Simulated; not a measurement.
**Ga started on a N site in zincblende GaN, 64 atoms, charge −2**

All numbers come from an electronic-structure code (PAW, plane waves, no spin–orbit coupling) at the single k point (¼, ¼, ¼) without its symmetry partners. The atoms were relaxed with PBEsol in a fixed cell; other functionals are single points on those atoms unless said otherwise. The valence top and gap of the host come from its small cell on a dense mesh, with the band extrema sought between the mesh points, lined up by the mean potential, PBEsol gap 1.70 eV, HSE06 gap 3.00 eV. The charge correction uses an assumed dielectric constant of 9.7.

Relaxed structure:

```
Ga N
1.0
     8.99624    0.00000    0.00000
     0.00000    8.99624    0.00000
     0.00000    0.00000    8.99624
Ga N
33 31
Cartesian
  0.0008 8.9900 8.9899
  0.0410 0.0339 4.4817
  0.0415 4.4820 0.0340
  8.9866 4.4991 4.4988
  4.4889 0.0347 0.0345
  4.5061 8.9797 4.4989
  4.5064 4.4996 8.9787
  4.3844 4.3771 4.3767
  5.6382 5.6329 5.6344
  2.2545 2.2476 8.9931
  2.2215 2.2143 4.4837
  2.2138 6.7598 0.0350
  2.2669 6.7412 4.4999
  6.7671 2.2069 0.0344
  6.7484 2.2596 4.4996
  6.7427 6.7358 8.9730
  6.8782 6.8710 4.3558
  2.2544 8.9935 2.2474
  2.2136 0.0347 6.7597
  2.2215 4.4834 2.2142
  2.2671 4.5004 6.7410
  6.7666 0.0340 2.2069
  6.7428 8.9739 6.7356
  6.7484 4.5002 2.2594
  6.8792 4.3543 6.8711
  0.0042 2.2472 2.2473
  0.0417 2.2070 6.7594
  0.0412 6.7596 2.2070
  8.9807 6.7357 6.7358
  4.4908 2.2146 2.2141
  4.5072 2.2599 6.7411
  4.5071 6.7413 2.2599
  4.3609 6.8736 6.8723
  1.1272 1.1201 1.1198
  1.1307 1.1237 5.6186
  1.1307 5.6190 1.1241
  1.1280 5.6186 5.6183
  5.6264 1.1240 1.1240
  5.6256 1.1213 5.6183
  5.6256 5.6188 1.1209
  3.3696 3.3625 1.1170
  3.2953 3.2883 5.6223
  3.3676 7.8781 1.1276
  3.2826 7.9632 5.6167
  7.8852 3.3604 1.1273
  7.9697 3.2758 5.6165
  7.8812 7.8741 1.1110
  7.9625 7.9554 5.6163
  3.3694 1.1177 3.3619
  3.3673 1.1275 7.8777
  3.2953 5.6223 3.2881
  3.2827 5.6176 7.9626
  7.8849 1.1272 3.3600
  7.8815 1.1114 7.8740
  7.9691 5.6172 3.2762
  7.9626 5.6160 7.9552
  1.1245 3.3621 3.3621
  1.1347 3.3605 7.8776
  1.1345 7.8778 3.3601
  1.1183 7.8741 7.8743
  5.6297 3.2885 3.2880
  5.6244 3.2759 7.9624
  5.6243 7.9621 3.2764
  5.6234 7.9563 7.9557
```

Chemical potentials μ are those of reference phases of the elements at zero temperature by the same functional (the usual solids, diamond for C, grey Sn, and the molecules H2, N2, O2, F2, Cl2, Br2 and S8).

```
functional  E(defect) − E(host) − Σ nμ + q·E_VBM (eV)  monopole (eV)  alignment (eV)  formation energy at E_F = VBM (eV)  moment (μB)                       wall time, shared host
    PBEsol                                      10.82           0.94           -0.04                               11.72  0 (no spin)  69 s on 8 threads of EPYC 7R43 (relaxation)
```

(1) Estimate the formation energy and moment that HSE06 gives on these atoms.

(2) How does the monopole term follow by hand for this cubic cell?

HSE06 one-electron levels near the gap (the ten most localised at most), from the host's valence top, not corrected for the charge's images:

| level (eV) | spin | filling | atoms sharing it | element of the atom with most weight |
| --- | --- | --- | --- | --- |
| -0.18 | both | 2.00 | 37.8 | spread |
| -0.18 | both | 2.00 | 37.8 | spread |
| 2.12 | both | 2.00 | 7.8 | Ga |
| 2.33 | both | 2.00 | 8.2 | Ga |
| 2.33 | both | 2.00 | 8.2 | Ga |

The charge may sit partly in a band of the host, at the cell's one k point and not at the band edge; then the formation energy is too high and the charge correction doesn't apply as it stands.

All elements are taken at their own reference at once; growth conditions shift these energies, within the limits that competing phases set.

One k point and a cell of this size can leave errors of several tenths of an eV in such numbers.

Results:

(1) 13.80 eV at E_F = VBM (12.87 eV before the monopole term 0.94 eV and the alignment -0.01 eV), moment 0 (no spin).

(2) q²·α·e²/(4πε₀)/(2εL) with the Madelung constant α = 2.837 and e²/4πε₀ = 14.40 eV·Å: 4 × 2.837 × 14.40 / (2 × 9.7 × 8.996) = 0.94 eV.
